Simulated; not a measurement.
Na-23 NMR of the central transition in Na2AlZnF7

Cell: an entry of the Crystallography Open Database (COD), ions relaxed with PBE at fixed cell.

Space group Imma (No. 74); a = 7.0920, b = 10.0920, c = 7.3370 Å.

| site | Wyckoff | site symmetry | x | y | z |
| --- | --- | --- | --- | --- | --- |
| Na1 | 4d | .2/m. | 0.2500 | 0.2500 | 0.7500 |
| Na3 | 4a | 2/m.. | 0.0000 | 0.0000 | 0.0000 |
| Al | 4b | 2/m.. | 0.0000 | 0.0000 | 0.5000 |
| Zn | 4c | .2/m. | 0.2500 | 0.2500 | 0.2500 |
| F9 | 16j | 1 | 0.1873 | 0.3877 | 0.4383 |
| F17 | 4e | mm2 | 0.0000 | 0.2500 | 0.1207 |
| F19 | 8h | m.. | 0.5000 | 0.9165 | 0.2239 |

One atom of each set is listed; the run and its k-mesh use a cell of 22 atoms with edges of 7.18, 7.18, 7.18 Å.

Level of theory: DFT, PBE, plane waves and PAW, scalar-relativistic, 420 eV cutoff, Γ-centred 4×4×4 k-points, fixed occupations.

Na-23 has I = 3/2 and Q = 104.0 mb (Pyykkö 2018); at 28.2 T its Larmor frequency is ν₀ = 317.8 MHz. Only the quadrupole interaction is simulated: positions count from each site's isotropic chemical shift, and J coupling is left out, as are shift anisotropy and dipolar coupling, which fast spinning averages.

**Question.** Simulate the second-order pattern (fast magic-angle spinning, Gaussian broadening 0.1 kHz) of site Na3 (8 F at 2.19–2.67 Å).

**Answer.** The calculation gives C_Q = -3.92 MHz and η = 0.27, so ν_Q = 1.96 MHz and the centre of gravity lies at -3.89 ppm (-1.24 kHz).

| offset (kHz) | height |
| --- | --- |
| -3.195 | 0 |
| -3.093 | 2 |
| -2.992 | 7 |
| -2.891 | 8 |
| -2.789 | 8 |
| -2.688 | 8 |
| -2.587 | 9 |
| -2.485 | 9 |
| -2.384 | 9 |
| -2.283 | 10 |
| -2.182 | 20 |
| -2.080 | 40 |
| -1.979 | 48 |
| -1.878 | 59 |
| -1.776 | 89 |
| -1.675 | 87 |
| -1.574 | 69 |
| -1.472 | 63 |
| -1.371 | 60 |
| -1.270 | 59 |
| -1.169 | 60 |
| -1.067 | 62 |
| -0.966 | 66 |
| -0.865 | 74 |
| -0.763 | 94 |
| -0.662 | 100 |
| -0.561 | 76 |
| -0.459 | 65 |
| -0.358 | 58 |
| -0.257 | 39 |
| -0.156 | 4 |
| -0.054 | 0 |

The run behind this (22 atoms in its input) needed 8.6 min (wall time) on one thread of Arm Neoverse V2. The command was `dft run input.yaml --threads 1 --pin off --max-ram 3072MiB --backend cpu --events-out ev --progress --plain --runs-dir out`. The host was shared, and the program was a development build.
